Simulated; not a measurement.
## CsBr: single run

Launch command:

```bash
dft run input.yaml --threads 1 --pin off --max-ram 2560MiB --backend cpu --events-out ev --progress --plain --runs-dir out
```

Input:

```yaml
crystal:
  lattice:
    - [0.0, 3.507695, 3.507695]
    - [3.507695, 0.0, 3.507695]
    - [3.507695, 3.507695, 0.0]
  atoms:
    - { symbol: Cs, position: [0.0, 0.0, 0.0] }
    - { symbol: Br, position: [0.5, 0.5, 0.5] }
  symmetry: { tolerance: 0.0003 }
kpoints:
  mp_grid: { grid: [5, 5, 5], shift: [0.5, 0.5, 0.5] }
magnetization:
  spin_polarized: false
scf:
  occupations: { method: fermi_dirac }
hamiltonian:
  pseudopotentials: { kind: paw }
  xc: pbesol
basis:
  ecutwfc: 420
output:
  forces: true
  stress: true
  eigenvalues: true
```

Origin of the cell: a known structure type with other elements, at an estimated volume, so it need not be a known compound.

The smearing width isn't typed, so it takes its default of 0.1 eV.

Output (shortened):

```
Warning: crystal.symmetry: narrowed to the stabiliser of the k-point mesh — unitary ops 48 → 12; excluded 36 operations that carry a point of the 5×5×5 mesh (shift [0.5, 0.5, 0.5]) off the me […]
Pseudopotentials: kind: paw
Pseudopotential: Cs, paw, valence charge 9, recommended cutoff 420 eV (normal), Cs.paw
Pseudopotential: Br, paw, valence charge 7, recommended cutoff 420 eV (normal), Br.paw
Functional definition: PBEsol
  exchange = pbesol_x
  correlation = pbesol_c
Crystal: 2 atoms, lattice volume = 86.317 Å³
Basis set: ecut = 420 eV, 1687 PW (Γ), exchange–correlation on 72×72×72 points (8 copies of the dense FFT grid, shifted against one another)
Bands: 12, of which v1, the nominal top of the filled ones, is band 8 counted from 1 (7 counted from 0)
Symmetry: 12 space group operations
k-points: 19 of 125
[… 4 lines left out …]
Initial density: superposition of atomic densities (neutral atoms: chi_scale 0, normalization atom), corrected by the library's trained network
Functional: x = pbesol(κ = 0.804, μ = 0.123457), c = pbesol(β = 0.046)
SCF iter   1: F=—  HF=-8325.817934 eV  Δρ=1.42e-3  dr2=2.80e-3
SCF iter   2: F=—  HF=-8325.817571 eV  Δρ=6.34e-4  dr2=1.98e-4
SCF iter   3: F=—  HF=-8325.817665 eV  Δρ=2.66e-4  dr2=4.25e-5
SCF iter   4: F=—  HF=-8325.817693 eV  Δρ=1.22e-5  dr2=9.76e-8
SCF iter   5: F=-8325.817693 eV  HF=-8325.817693 eV  Δρ=2.17e-6  dr2=5.69e-9
SCF iter   6: F=-8325.817693 eV  HF=-8325.817693 eV  Δρ=3.28e-7  dr2=1.12e-10
SCF 1 converged in 6 iterations: F = -8325.817693 eV  dr2 = 1.12e-10
SCF converged after 6 iterations
Free energy (F): -8325.817693 eV
Harris-Foulkes:  -8325.817693 eV  (|F-HF|=1.69e-10)
Internal energy: -8325.817693 eV  (E = F + TS)
E sigma→0 (E₀):  -8325.817693 eV
Fermi energy:    4.452241 eV
--- Per-component energies (eV) ---
  E_band       = -69.789905
  E_kinetic    = 277.890657
  E_local      = -477.917976  (includes V_loc(G=0)·N_el)
  E_nonlocal   = 101.842337
  E_hartree    = 146.882542
  E_xc         = -435.808404
  E_vxc        = -232.016034  (∫ρ·V_xc dr)
  E_paw        = -7186.325593  (= ΣΔE_a)
  E_vpaw       = -33.353917  (= ΣTr[D̂ρ^β])
  E_aug_tail   = -0.000002  (compensation charges beyond the density's cutoff)
  E_ewald      = -752.617685
  E_core_change = 0.236430  (= ΣΔE_core)
  E_smearing   = -0.000000  (= −TS)
  Σ components = -8325.817693   (vs F -8325.817693, Δ=0.00e0)
--- Forces (eV/Å), atoms counted from 1 ---
  atom   1  Cs    -0.000000     0.000000    -0.000000
  atom   2  Br     0.000000     0.000000     0.000000
  max |Σ_I F_I| component: 0.0 eV/Å
--- Stress (GPa, compression-positive) ---
        1.162237      -0.000038      -0.000038
       -0.000038       1.162237      -0.000038
       -0.000038      -0.000038       1.162237
  P = ⅓ Tr σ = 1.1622 GPa (11.622 kbar)
```

Caveats: the k mesh keeps only part of the crystal's symmetry.

Time: 0.99 s of wall time on 1 CPU thread(s) of a shared host, from the program's own first density.
